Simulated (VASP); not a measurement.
# P: options of its dispersion term

P, Cmce (no. 64), 4 atoms in the cell. PBE with TS; PAW potentials P (PBE set). VASP 6.6.1.

Wanted: energy within 2 meV/atom; pressure within 0.1 GPa.

POSCAR:
```
P
1.0
    1.6477431241     -5.4650377251      0.0000000000
    1.6477431241      5.4650377251      0.0000000000
    0.0000000000      0.0000000000      4.5436355900
P
4
Direct
    0.9041431300      0.0958568700      0.5888151700
    0.0958568700      0.9041431300      0.4111848300
    0.5958568700      0.4041431300      0.0888151700
    0.4041431300      0.5958568700      0.9111848300
```

## Inputs of the Tkatchenko-Scheffler term

| Inputs of the Tkatchenko-Scheffler term | Energy less reference (meV/atom) | Pressure (GPa) | SCF iterations |
|---|---|---|---|
| default | 0.0 | 0.93 | 13 |
| VDW_RADIUS = 15 | 3.0 | 0.97 | 13 |
| VDW_RADIUS = 100 | -0.1 | 0.92 | 13 |
| VDW_SR = 0.9 | -35.9 | 0.89 | 13 |
| VDW_D = 15.0 | -13.8 | 0.70 | 13 |
| VDW_ALPHA = 25.000, VDW_C6AU = 185.000 | 0.0 | 0.93 | 13 |
| VDW_ALPHA = 25.000, VDW_C6AU = 203.500 | -17.4 | 0.84 | 13 |

Chosen: default.

## The input

INCAR:
```
SYSTEM = P
ALGO     = Normal         ! electronic algorithm
EDIFF    = 1E-7           ! SCF threshold, eV
ENCUT    = 520            ! plane-wave cutoff, eV
ISIF     = 2              ! what is computed and relaxed
ISMEAR   = 0              ! smearing method
IVDW     = 2              ! dispersion correction
LASPH    = .True.         ! aspherical terms in the spheres
LCHARG   = .False.        ! write CHGCAR
LREAL    = .False.        ! projectors in reciprocal space
LWAVE    = .False.        ! write WAVECAR
NELM     = 100            ! most SCF steps
PREC     = Accurate       ! precision mode
SIGMA    = 0.02           ! smearing width, eV
```

KPOINTS:
```
k-points
0
Gamma
  6 6 4
```

Commands:
```
cat potpaw_PBE.64/P/POTCAR > POTCAR
mpirun -np 1 vasp_std > vasp.out
```

Limits: the k mesh, the cutoff and the smearing weren't tested, and some of these options change the model, not its accuracy.

The chosen input took VASP 6.6.1 59 s on 1 core (Intel Xeon Platinum 8259CL @ 2.50GHz (Skylake/Cascade Lake)), a shared host.
